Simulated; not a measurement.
WS2 (2H monolayer) at its r2SCAN geometry, run at 4 levels of theory. Calculated for a static, non-magnetic cell.

The LDA input:
```yaml
crystal:
  lattice:
    - [3.1803126901, 0.0, 0.0]
    - [-1.590156345, 2.7542315816, 0.0]
    - [0.0, 0.0, 30.8325707176]
  atoms:
    - { symbol: W, position: [0.3333333333, 0.6666666667, 0.2918991116] }
    - { symbol: S, position: [0.6666666667, 0.3333333333, 0.3424814047] }
    - { symbol: S, position: [0.6666666667, 0.3333333333, 0.2413168185] }
  periodic: [true, true, false]
kpoints:
  mp_grid: { grid: [12, 12, 1] }
  band_path:
    path: [[0.0, 0.0, 0.0], [0.5, 0.0, 0.0], [0.3333333333, 0.3333333333, 0.0]]
    npoints: 1
hamiltonian:
  xc: lda
scf:
  occupations: { method: fixed }
  n_extra_bands: 4
output:
  forces: true
  stress: true
  eigenvalues: true
```

Main results, then, where recorded, the levels near the gap in eV from the Fermi energy (columns number the bands from 0), one row a point of the path (Γ, M, K):
```
Crystal: 3 atoms, lattice volume = 270.072 Å³
Symmetry: 12 space group operations
Space group: P-6m2 (ITA 187)
```
```
Basis set: ecut = 420 eV, 5323 PW (Γ)
k-points: 19 of 144 (time reversal used)
SCF 1 converged in 9 iterations: F = -11871.545754 eV  dr2 = 1.13e-9
Free energy (F): -11871.545754 eV
Fermi energy:    -5.991430 eV
--- Forces (eV/Å), atoms counted from 1 ---
  atom   1  W       0.00000      0.00000      0.00000
  atom   2  S       0.00000      0.00000    -0.38385
  atom   3  S       0.00000      0.00000      0.38385
--- 2D stress c σ (N/m, compression-positive) ---
       -3.928365       0.000000       0.000000
        0.000000      -3.928365       0.000000
        0.000000       0.000000       0.000000
  P = ½ c Tr σ = -3.9284 N/m
```
```tsv
band_8	band_9	band_10	band_11	band_12	band_13	band_14	band_15
-2.872	-2.039	-1.619	-1.619	-0.002	2.910	2.910	3.111
-4.374	-3.411	-2.031	-1.218	-0.872	2.831	3.295	4.027
-4.463	-3.811	-3.186	-2.271	0.000	1.786	3.344	4.076
```

The LDA gap is direct at K: 1.79 eV.

PBE+SOC. Against the first input these blocks differ (the band path and keys that only write files left aside):
```yaml
hamiltonian:
  xc: pbe
scf:
  occupations: { method: fixed }
  n_extra_bands: 8
magnetization:
  noncollinear: true
  spin_orbit: true
```

```
Basis set: ecut = 420 eV, 5323 PW (Γ)
k-points: 19 of 144 (time reversal used)
SCF 1 converged in 8 iterations: F = -12216.038303 eV  dr2 = 3.24e-8
Free energy (F): -12216.038303 eV
Fermi energy:    -5.508576 eV
--- Forces (eV/Å), atoms counted from 1 ---
  atom   1  W       0.00000      0.00000      0.00000
  atom   2  S       0.00000      0.00000      0.27646
  atom   3  S       0.00000      0.00000    -0.27646
--- 2D stress c σ (N/m, compression-positive) ---
        0.931085       0.000000       0.000000
        0.000000       0.931085       0.000000
        0.000000       0.000000       0.000000
  P = ½ c Tr σ = 0.9311 N/m
```
```tsv
band_16	band_17	band_18	band_19	band_20	band_21	band_22	band_23	band_24	band_25	band_26	band_27	band_28	band_29	band_30	band_31
-3.002	-3.002	-2.303	-2.303	-1.981	-1.981	-1.764	-1.764	-0.198	-0.198	2.605	2.605	2.655	2.655	2.944	2.944
-4.656	-4.656	-3.664	-3.664	-2.333	-2.333	-1.559	-1.559	-1.085	-1.085	2.551	2.551	3.134	3.134	3.925	3.925
-4.930	-4.586	-4.192	-4.087	-3.458	-3.404	-2.603	-2.533	-0.431	0.000	1.549	1.577	3.151	3.172	3.742	4.139
```

The PBE+SOC gap is direct at K: 1.55 eV. The mean in-plane stress at these positions is +0.93 N/m, compression counted positive.

Q: In the first input these blocks are replaced (the band path and keys that only write files left aside):
```yaml
kpoints:
  mp_grid: { grid: [6, 6, 1] }
hamiltonian:
  xc: hse06
```
What comes out?

A:
```
Basis set: ecut = 420 eV, 5323 PW (Γ)
k-points: 7 of 36 (time reversal used)
SCF 1 stopped early in 4 iterations: F = -12191.426118 eV  dr2 = 1.75e-4
Exchange kernel: α = 0.2500, screened, ω = 0.2079 Å⁻¹, Wigner–Seitz truncation, v(0) = 1044.4703 eV·Å³, q-mesh 6×6×1
SCF 2 stopped early in 7 iterations: F = -12193.463738 eV  dr2 = 8.13e-7
hybrid outer 1: dexx = +6.861e-3 eV, tail = 8.21e-6 eV
SCF 3 converged in 4 iterations: F = -12193.463703 eV  dr2 = 3.02e-10
hybrid outer 2: dexx = +1.729e-7 eV, tail = 4.09e-9 eV, Δε = 1.95e-3 eV, ΔF = 2.12e-4 eV/Å
Free energy (F): -12193.463703 eV
Fermi energy:    -6.137716 eV
--- Forces (eV/Å), atoms counted from 1 ---
  atom   1  W       0.00000      0.00000      0.00000
  atom   2  S       0.00000      0.00000    -0.19997
  atom   3  S       0.00000      0.00000      0.19997
--- 2D stress c σ (N/m, compression-positive) ---
       -1.768378       0.000000       0.000000
        0.000000      -1.768378       0.000000
        0.000000       0.000000       0.000000
  P = ½ c Tr σ = -1.7684 N/m
```
```tsv
band_8	band_9	band_10	band_11	band_12	band_13	band_14	band_15
-3.337	-2.451	-1.885	-1.885	-0.025	3.633	3.633	3.786
-5.057	-3.917	-2.495	-1.561	-1.121	3.555	4.048	4.897
-5.075	-4.488	-3.719	-2.779	0.000	2.291	4.189	4.902
```
The HSE06 gap is direct at K: 2.29 eV. The mean in-plane stress at these positions is -1.8 N/m, compression counted positive. (The program warns that its thresholds are loose for a hybrid's stress.)

Q: In the first input these blocks are replaced (the band path and keys that only write files left aside):
```yaml
kpoints:
  mp_grid: { grid: [6, 6, 1] }
hamiltonian:
  xc: hse06
scf:
  occupations: { method: fixed }
  n_extra_bands: 8
magnetization:
  noncollinear: true
  spin_orbit: true
output:
  eigenvalues: true
```
What comes out?

A:
```
Basis set: ecut = 420 eV, 5323 PW (Γ)
k-points: 7 of 36 (time reversal used)
SCF 1 stopped early in 7 iterations: F = -12216.030991 eV  dr2 = 1.85e-5
Exchange kernel: α = 0.2500, screened, ω = 0.2079 Å⁻¹, Wigner–Seitz truncation, v(0) = 1044.4703 eV·Å³, q-mesh 6×6×1
SCF 2 stopped early in 6 iterations: F = -12199.440762 eV  dr2 = 4.17e-6
hybrid outer 1: dexx = +6.882e-3 eV, tail = 1.59e-5 eV
SCF 3 converged in 4 iterations: F = -12199.440735 eV  dr2 = 3.77e-8
hybrid outer 2: dexx = +3.850e-7 eV, tail = 7.97e-8 eV, Δε = 4.89e-3 eV
Free energy (F): -12199.440735 eV
Fermi energy:    -5.868745 eV
```
```tsv
band_16	band_17	band_18	band_19	band_20	band_21	band_22	band_23	band_24	band_25	band_26	band_27	band_28	band_29	band_30	band_31
-3.469	-3.469	-2.722	-2.722	-2.280	-2.280	-2.028	-2.028	-0.260	-0.260	3.275	3.275	3.296	3.296	3.624	3.624
-5.331	-5.331	-4.185	-4.185	-2.783	-2.783	-1.880	-1.880	-1.336	-1.336	3.196	3.196	3.824	3.824	4.704	4.704
-5.570	-5.202	-4.837	-4.724	-4.000	-3.929	-3.092	-3.013	-0.510	0.000	2.005	2.005	3.897	3.908	4.502	4.941
```
With HSE06+SOC the gap is 2.01 eV and direct, at K.

Small level splittings and stresses of the hybrids carry the error of their coarser meshes.

Totals of different functionals, or with and without spin-orbit coupling, can't be compared.

Only the levels marked +SOC include spin-orbit coupling.

The meshes of the hybrids are coarse, so their gaps aren't converged to the digits shown.

For some runs the program warns that the potential is rough where the density is thin, which bears on empty states near the vacuum.

Cost: 7 timed runs behind this (inputs of 3 atoms) needed 6.9 s to 6.7 min of wall time each (median 41 s), on 4 threads of Arm Neoverse N1. Among them: LDA single point, 6.9 s; PBE band structure, 8.2 s; r2SCAN relaxation, 41 s; PBE relaxation, 45 s; HSE06 single point, 1.8 min. Launch command: `dft run input.yaml --threads 4 --pin off --max-ram 7372MiB --backend cpu --events-out ev --progress --plain --runs-dir out`. This isn't a like-for-like benchmark. The hosts were shared with other jobs. The program was a development build.
